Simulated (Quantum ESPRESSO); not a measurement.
# Cs6RuSe2 (P-62m) in Quantum ESPRESSO: reference runs

Aim: a first look at Cs6RuSe2 with PBE, on the cell as given.

Everything below comes from runs of Quantum ESPRESSO 7.5. Logs are shortened: lines on timing, memory, paths and dates and some standing lists are left out, and cuts for length are marked.

## (1) The structure

The structure is hexagonal, space group P-62m (No. 189). Conventional cell: a = 9.711 Å, b = 9.711 Å, c = 4.582 Å, α = 90.00°, β = 90.00°, γ = 120.00°. Cs (site symmetry m2m) has 2 Ru at 3.26 Å as nearest neighbours. Around Cs (site symmetry m2m) lie 4 Se at 3.75 Å and 1 Ru at 3.87 Å and 6 Cs at 4.08 to 4.20 Å. Ru (site symmetry -62m) has 6 Cs at 3.26 Å as nearest neighbours. Se (site symmetry -6) is surrounded by 9 Cs at 3.75 to 3.78 Å.

The cell was built by a generator and needn't be a form met in nature.

## (2) Single point, PBE

pw.in

```
&CONTROL
  calculation = 'scf'
  prefix = 'pwscf'
  outdir = './tmp'
  pseudo_dir = './pseudo'
  tprnfor = .true.
  tstress = .true.
  disk_io = 'nowf'
/
&SYSTEM
  ibrav = 0
  nat = 9
  ntyp = 3
  ecutwfc = 60
  ecutrho = 440
  nbnd = 54
  occupations = 'smearing'
  smearing = 'fd'
  degauss = 0.00367493
/
&ELECTRONS
  conv_thr = 1.8d-09
  electron_maxstep = 120
  mixing_beta = 0.5
/
ATOMIC_SPECIES
Cs   132.9055 Cs_pbe_v1.uspp.F.UPF
Ru   101.0700 Ru_ONCV_PBE-1.0.oncvpsp.upf
Se    78.9710 Se_pbe_v1.uspp.F.UPF
CELL_PARAMETERS angstrom
   9.7105899000    0.0000000000    0.0000000000
  -4.8552949500    8.4096175400    0.0000000000
   0.0000000000    0.0000000000    4.5823923200
ATOMIC_POSITIONS crystal
Cs     0.7607402200    0.0000000000    0.5000000000
Cs     0.2392597800    0.2392597800    0.5000000000
Cs     0.0000000000    0.7607402200    0.5000000000
Cs     0.0000000000    0.3982554400    0.0000000000
Cs     0.6017445600    0.6017445600    0.0000000000
Cs     0.3982554400    0.0000000000    0.0000000000
Ru     0.0000000000    0.0000000000    0.0000000000
Se     0.3333333300    0.6666666700    0.5000000000
Se     0.6666666700    0.3333333300    0.5000000000
K_POINTS automatic
3 3 6 0 0 0
```

Potentials or basis: SSSP 1.3 efficiency PBE.

Started as:

```
$ OMP_NUM_THREADS=1 pw.x -in pw.in > pw.out
```

pw.out:

```text
This program is part of the open-source Quantum ESPRESSO suite
     for quantum simulation of materials; please cite
         "P. Giannozzi et al., J. Phys.:Condens. Matter 21 395502 (2009);
         "P. Giannozzi et al., J. Phys.:Condens. Matter 29 465901 (2017);
         "P. Giannozzi et al., J. Chem. Phys. 152 154105 (2020);
     in publications or presentations arising from this work. More details at

     Message from routine setup:
     using ibrav=0 with symmetry is DISCOURAGED, use correct ibrav instead

     G-vector sticks info
     --------------------
     sticks:   dense  smooth     PW     G-vecs:    dense   smooth      PW
     Sum       10219    5587   1555               393375   158533   23309

     Using Slab Decomposition

     bravais-lattice index     =            0
     lattice parameter (alat)  =      18.3504  a.u.
     unit-cell volume          =    2525.2869 (a.u.)^3
     number of atoms/cell      =            9
     number of atomic types    =            3
     number of electrons       =        82.00
     number of Kohn-Sham states=           54
     kinetic-energy cutoff     =      60.0000  Ry
     charge density cutoff     =     440.0000  Ry
     scf convergence threshold =      1.8E-09
     mixing beta               =       0.5000
     number of iterations used =            8  plain     mixing
     Exchange-correlation= SLA  PW   PBE  PBE
                           (   1   4   3   4   0   0   0)

     celldm(1)=  18.350355  celldm(2)=   0.000000  celldm(3)=   0.000000
     celldm(4)=   0.000000  celldm(5)=   0.000000  celldm(6)=   0.000000

     crystal axes: (cart. coord. in units of alat)
               a(1) = (   1.000000   0.000000   0.000000 )
               a(2) = (  -0.500000   0.866025   0.000000 )
               a(3) = (   0.000000   0.000000   0.471896 )

     reciprocal axes: (cart. coord. in units 2 pi/alat)
               b(1) = (  1.000000  0.577350 -0.000000 )
               b(2) = (  0.000000  1.154701  0.000000 )
               b(3) = (  0.000000 -0.000000  2.119109 )

     PseudoPot. # 1 for Cs read from file:
     Cs_pbe_v1.uspp.F.UPF
     Pseudo is Ultrasoft + core correction, Zval =  9.0
     Generated by new atomic code, or converted to UPF format
     Using radial grid of  905 points,  6 beta functions with:
                l(1) =   0
                l(2) =   0
                l(3) =   1
                l(4) =   1
                l(5) =   2
[... 33 lines left out ...]
     Se                6.00    78.97100     Se( 1.00)

     12 Sym. Ops. (no inversion) found

   Cartesian axes

     site n.     atom                  positions (alat units)
         1        Cs     tau(   1) = (   0.7607402   0.0000000   0.2359482  )
         2        Cs     tau(   2) = (   0.1196299   0.2072050   0.2359482  )
         3        Cs     tau(   3) = (  -0.3803701   0.6588204   0.2359482  )
         4        Cs     tau(   4) = (  -0.1991277   0.3448993   0.0000000  )
         5        Cs     tau(   5) = (   0.3008723   0.5211261   0.0000000  )
         6        Cs     tau(   6) = (   0.3982554   0.0000000   0.0000000  )
         7        Ru     tau(   7) = (   0.0000000   0.0000000   0.0000000  )
         8        Se     tau(   8) = (  -0.0000000   0.5773503   0.2359482  )
         9        Se     tau(   9) = (   0.5000000   0.2886751   0.2359482  )

     number of k points=    12  Fermi-Dirac smearing, width (Ry)=  0.0037
                       cart. coord. in units 2pi/alat
        k(    1) = (   0.0000000   0.0000000   0.0000000), wk =   0.0370370
        k(    2) = (   0.0000000   0.0000000   0.3531849), wk =   0.0740741
        k(    3) = (   0.0000000   0.0000000   0.7063697), wk =   0.0740741
        k(    4) = (   0.0000000   0.0000000  -1.0595546), wk =   0.0370370
        k(    5) = (   0.0000000   0.3849002   0.0000000), wk =   0.2222222
        k(    6) = (   0.0000000   0.3849002   0.3531849), wk =   0.4444444
        k(    7) = (   0.0000000   0.3849002   0.7063697), wk =   0.4444444
        k(    8) = (   0.0000000   0.3849002  -1.0595546), wk =   0.2222222
        k(    9) = (   0.3333333   0.5773503   0.0000000), wk =   0.0740741
        k(   10) = (   0.3333333   0.5773503   0.3531849), wk =   0.1481481
        k(   11) = (   0.3333333   0.5773503   0.7063697), wk =   0.1481481
        k(   12) = (   0.3333333   0.5773503  -1.0595546), wk =   0.0740741

     Dense  grid:   393375 G-vectors     FFT dimensions: ( 125, 125,  60)

     Smooth grid:   158533 G-vectors     FFT dimensions: (  96,  96,  45)

     Initial potential from superposition of free atoms

     starting charge      81.7630, renormalised to      82.0000
     Starting wfcs are   96 randomized atomic wfcs

     Self-consistent Calculation

     iteration #  1     ecut=    60.00 Ry     beta= 0.50
     Davidson diagonalization with overlap
     ethr =  1.00E-02,  avg # of iterations =  3.2

     total energy              =    -652.69903144 Ry
     estimated scf accuracy    <       3.19762841 Ry
[... 106 lines left out ...]
     iteration # 17     ecut=    60.00 Ry     beta= 0.50
     Davidson diagonalization with overlap
     ethr =  1.41E-11,  avg # of iterations =  5.1

     End of self-consistent calculation

          k = 0.0000 0.0000 0.0000 ( 19761 PWs)   bands (ev):

   -64.4919 -34.5929 -34.4737 -34.4737 -16.1849 -16.0696 -16.0696 -15.8873
   -15.8873 -15.8540  -4.8033  -4.6539  -3.5168  -3.4508  -3.4508  -3.0927
    -2.9960  -2.9960  -2.8801  -2.8707  -2.8707  -2.6992  -2.6167  -2.6167
    -2.6058  -2.6058  -2.4506  -2.4065  -2.4065  -2.2812   4.9814   4.9814
     5.2636   5.4578   5.4578   5.6579   5.8494   5.9037   5.9037   5.9690
     5.9690   6.1307   7.7603   7.7603   7.9526   8.7856   8.7856   9.0832
     9.4592   9.7998   9.7998  10.2518  10.2518  10.8100
[... 103 lines left out ...]
   -64.4919 -34.5940 -34.4736 -34.4736 -16.1161 -16.0483 -16.0483 -15.8694
   -15.8694 -15.8658  -4.6422  -4.6422  -3.6877  -3.4608  -3.3757  -3.3757
    -3.3236  -3.3236  -2.9125  -2.8513  -2.8513  -2.8477  -2.8137  -2.8137
    -2.5676  -2.5342  -2.5342  -2.5336  -2.4679  -2.4679   5.0524   5.0524
     5.2445   5.3142   5.3142   5.3555   6.0062   6.0062   6.0126   6.0900
     6.0900   6.1394   8.2133   8.6038   8.6038   8.9636   9.1145   9.1145
     9.1708   9.4515   9.4515   9.6415  10.5684  10.5684

     the Fermi energy is     6.1337 ev

!    total energy              =    -654.19873308 Ry
     estimated scf accuracy    <          5.3E-10 Ry
     smearing contrib. (-TS)   =      -0.01424987 Ry
     internal energy E=F+TS    =    -654.18448321 Ry

     The total energy is F=E-TS. E is the sum of the following terms:
     one-electron contribution =    -203.51304972 Ry
     hartree contribution      =     130.23223920 Ry
     xc contribution           =    -261.00071888 Ry
     ewald contribution        =    -319.90295381 Ry

     convergence has been achieved in  17 iterations

     Forces acting on atoms (cartesian axes, Ry/au):

     atom    1 type  1   force =    -0.01746608   -0.00000000   -0.00000000
     atom    2 type  1   force =     0.00873304    0.01512607   -0.00000000
     atom    3 type  1   force =     0.00873304   -0.01512607    0.00000000
     atom    4 type  1   force =    -0.00580930    0.01006200   -0.00000000
     atom    5 type  1   force =    -0.00580930   -0.01006200   -0.00000000
     atom    6 type  1   force =     0.01161860    0.00000000    0.00000000
     atom    7 type  2   force =    -0.00000000    0.00000000    0.00000000
     atom    8 type  3   force =    -0.00000000   -0.00000000    0.00000000
     atom    9 type  3   force =    -0.00000000   -0.00000000    0.00000000

     Total force =     0.036334     Total SCF correction =     0.000011

     Computing stress (Cartesian axis) and pressure

          total   stress  (Ry/bohr**3)                   (kbar)     P=        7.12
  -0.00000310   0.00000000   0.00000000           -0.46        0.00        0.00
   0.00000000  -0.00000310  -0.00000000            0.00       -0.46       -0.00
   0.00000000  -0.00000000   0.00015133            0.00       -0.00       22.26

=------------------------------------------------------------------------------=
   JOB DONE.
=------------------------------------------------------------------------------=
```

It took 6.6 min on 1 thread of AMD EPYC 9R14 (Zen 4), shared host; peak memory 1.6 GiB.

What came out:

| Quantity | Value |
| --- | --- |
| Free energy | -8900.8272 eV |
| Pressure | 0.7 GPa |
| Largest force | 0.449 eV/Å |
| Band gap on the k mesh | none (metal or under the smearing width) |

Forces in eV/Å, atoms in the order of the input:
```
Cs  -0.449  0.000  0.000
Cs   0.225  0.389  0.000
Cs   0.225 -0.389  0.000
Cs  -0.149  0.259  0.000
Cs  -0.149 -0.259  0.000
Cs   0.299  0.000  0.000
Ru   0.000  0.000  0.000
Se   0.000  0.000  0.000
Se   0.000  0.000  0.000
```
